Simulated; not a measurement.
Rocksalt SrTe, relaxed with r2SCAN in a plane-wave code: it is cubic, Fm-3m (No. 225); a = 6.706 Å in the conventional setting, 37.69 Å³ an atom. Sr has 6 Te at 3.35 Å; Te has 6 Sr at 3.35 Å. It was then strained (isotropic on every length). Unstrained, HSE06 gives 2.492 eV (Γ → X, 4×4×4 mesh), and the band edges keep their places in every row. Stress is positive in compression. The values are computed, spin-unpolarised, and not measurements.

```csv
strain (%),ln(V/V₀),"ΔE_g, HSE06 (eV)","Δpressure, r2SCAN (GPa)"
-3.07,-0.0935,-0.269,+3.99
+1.0,+0.0299,+0.074,-0.98
+2.72,+0.0805,+0.186,-2.38
```

(1) Fit ΔE_g = a x + b x² to these rows by least squares, with x = ln(V/V₀).

(2) Fit the change of pressure in the same way.

(3) Predict the withheld row at -2.0 % (x = -0.0606).

## Answers

(1) The normal equations take Σx² = 1.612e-02, Σx³ = -2.690e-04, Σx⁴ = 1.192e-04, ΣxΔE = 4.234e-02 and Σx²ΔE = -1.080e-03, and give a = +2.57 eV, b = -3.3 eV; the largest residual is 0.000 eV. a is the volume deformation potential of this gap.

(2) Δpressure = -35.6 x + (76) x² GPa. So B₀ = 35.6 GPa and B′ ≈ 2 × 76/35.6 = 4.3; two terms over so wide a range bias B₀ by a few per cent and B′ by more; the gap's pressure coefficient at zero is −a/B₀ = -72 meV/GPa, with HSE06's a and r2SCAN's B₀.

(3) ΔE_g ≈ +2.57 × (-0.0606) + (-3.3) × (-0.0606)² = -0.168 eV, and Δpressure ≈ +2.44 GPa. The runs give -0.167 eV and +2.41 GPa, off by +0.001 eV and -0.03 GPa.

No spin-orbit coupling is included; it can move band edges with weight on the heavy atoms by tenths of an eV.

The meshes of the hybrids are coarse, so their gaps aren't converged to the digits shown.

Wall times with 2 atoms in the input: r2SCAN single point (5 runs), 1.2 to 2.9 s each; HSE06 single point (5 runs), 10 to 31 s each. They ran on 2 to 4 threads of Arm Neoverse V1 (where recorded). Launch command of the longest: `dft run input.yaml --threads 2 --pin off --max-ram 2211MiB --backend cpu --events-out ev --progress --plain --runs-dir out`. This isn't a like-for-like benchmark. Some hosts were shared, so the times are rough. The program was a development build.
